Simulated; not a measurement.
HfS₂ as a 1T monolayer, relaxed with r2SCAN: 5 runs in a plane-wave code, each a calculation of independent-particle optics. In-plane lattice: a = 3.649 Å, b = 3.649 Å, γ = 120.0°; thickness between the outer nuclei 2.86 Å. Hf has 6 S at 2.55 Å; S has 3 Hf at 2.55 Å. All values are calculated for a non-magnetic cell, which may be hypothetical.

```
Hf S
1.0
     3.64898    0.00000    0.00000
    -1.82449    3.16011    0.00000
     0.00000    0.00000   30.43027
Hf S
1 2
Direct
  0.00000 0.00000 0.29576
  0.33333 0.66667 0.34280
  0.66667 0.33333 0.24872
```
Periodic in the plane only; c spans the vacuum.

On meshes this coarse, single peaks can be features of the mesh. No local fields, no excitons; the zone sum runs over the cells of the mesh, and ε∞ includes the bands left out of the spectrum. Up to four peaks are listed, those above 15 % of the tallest and inside the complete range; the four can differ from row to row. Rows marked drawn have settings drawn at random (some not listed).

```tsv
functional	k mesh	broadening (eV)	scissors (eV)	range (eV)	settings	direct gap on the mesh before scissors (eV)	ε∞ xx	ε∞ yy	ε∞ zz	complete up to (eV)	tallest peaks of mean ε₂ (eV)
PBE	6×6×1	0.1	0.00	0–13	chosen	2.07	2.85	2.85	2.06	13.0	2.60 5.35 6.15 6.40
r2SCAN	6×6×1	0.1	0.00	0–13	chosen	2.41	2.53	2.53	1.94	13.0	2.95 5.85 6.85 7.40
PBE	6×6×1	0.1	0.96 (to HSE06)	0–13	chosen	2.07	2.48	2.48	1.91	13.0	3.55 6.30 7.10 7.35
LDA	6×6×1	0.15	1.50	0–30	drawn	1.89	2.45	2.45	1.87	30.0	3.90 6.80 7.70 8.40
LDA	6×6×1	0.4	0.30	0.5–30	drawn	1.89	2.99	2.99	2.07	30.0	2.80 6.20
```

A sheet's ε refers to the whole height of the cell: ε − 1 falls as one over that height, zz lacks the depolarisation, and means are over the plane.

The fundamental gap is indirect (1.34 eV with PBE on 6×6×1); the table holds the direct one.

Spin-orbit coupling is left out, which matters wherever the heavy atoms make up the band edges.

Cost: 5 timed runs behind this (inputs of 3 atoms) needed 15 to 35 s of wall time each (median 34 s), on 4 threads of Arm Neoverse V1. Launch command: `dft run input.yaml --threads 4 --pin off --max-ram 5529MiB --backend cpu --events-out ev --progress --plain --runs-dir out`. The hosts were shared with other jobs. The program was a development build.
